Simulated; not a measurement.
Two free-standing sheets computed with an electronic-structure code: As (buckled honeycomb monolayer, relaxed with r2SCAN, a = 3.575 Å); MgBr₂ (2H monolayer, relaxed with r2SCAN, a = 3.747 Å). These are one-electron levels of isolated sheets against the vacuum level; interface dipoles and quasiparticle corrections are left out. The cells were built from prototypes, so some may not be known phases; no magnetic order is allowed.

| level | As valence top (eV) | As conduction bottom (eV) | MgBr₂ valence top (eV) | MgBr₂ conduction bottom (eV) |
| --- | --- | --- | --- | --- |
| PBE | -5.43 | -3.76 | -7.10 | -3.29 |
| r2SCAN | -5.70 | -3.73 | -7.50 | -2.90 |
| HSE06 | -5.86 | -3.58 | -7.91 | -2.96 |
| HSE06+SOC | -5.72 | -3.58 | -7.70 | -2.96 |
| PBE0 | -6.19 | -3.25 | -8.28 | -2.63 |

**Question.** Work out the band offsets of the pair with HSE06+SOC.

**Answer.** Valence offset: -5.72 − (-7.70) = 1.98 eV, with As on top. Conduction offset: |-3.58 − (-2.96)| = 0.62 eV, with As lower.

**Question.** Which type of alignment is that, and where do carriers collect?

**Answer.** Type I: both edges of As lie inside the gap of MgBr₂, so electrons and holes collect in As. All levels in the table give this type.

**Question.** What is the lattice mismatch?

**Answer.** (3.747 − 3.575)/3.575 = +4.8 %, so a stack forms a moiré pattern or strains both layers.

**Question.** Do the edges of MgBr₂ straddle the water redox levels at pH 0, −4.44 and −5.67 eV?

**Answer.** The conduction bottom, -2.96 eV, lies 1.48 eV above H⁺/H₂, and the valence top, -7.70 eV, 2.03 eV below O₂/H₂O: yes, before overpotentials and solvation.

Only the levels marked +SOC include spin-orbit coupling.

Where an edge lies off the special points, it is a point of the mesh or the k point where a search put PBE's edge or least direct gap, reused for the other functionals, whose own edges may lie a little apart; PBE's own value is read along its path and can be a few hundredths of an eV high.

The meshes of the hybrids are coarse, so their gaps aren't converged to the digits shown.

For some runs the program warns that the potential is rough where the density is thin, which bears on empty states near the vacuum.

Run times: 14 timed runs behind this (inputs of 2 to 3 atoms) took 3.4 s to 1.8 min of wall time each (median 15 s), on 2 threads of AMD EPYC 7R13 (Zen 3), plus one NVIDIA H100 GPU for 10 of the runs. Among them: PBE band structure (2 runs), 3.4 to 7.7 s each on 2 threads; r2SCAN relaxation (2 runs), 6.3 to 36 s each on one NVIDIA H100 GPU, with 2 threads; PBE relaxation (2 runs), 8.4 to 39 s each on one NVIDIA H100 GPU, with 2 threads; HSE06 single point (2 runs), 17 to 62 s each on one NVIDIA H100 GPU, with 2 threads. The times give a sense of scale, and aren't a controlled comparison. The hosts were shared, so the times are rough. The program was a development build.
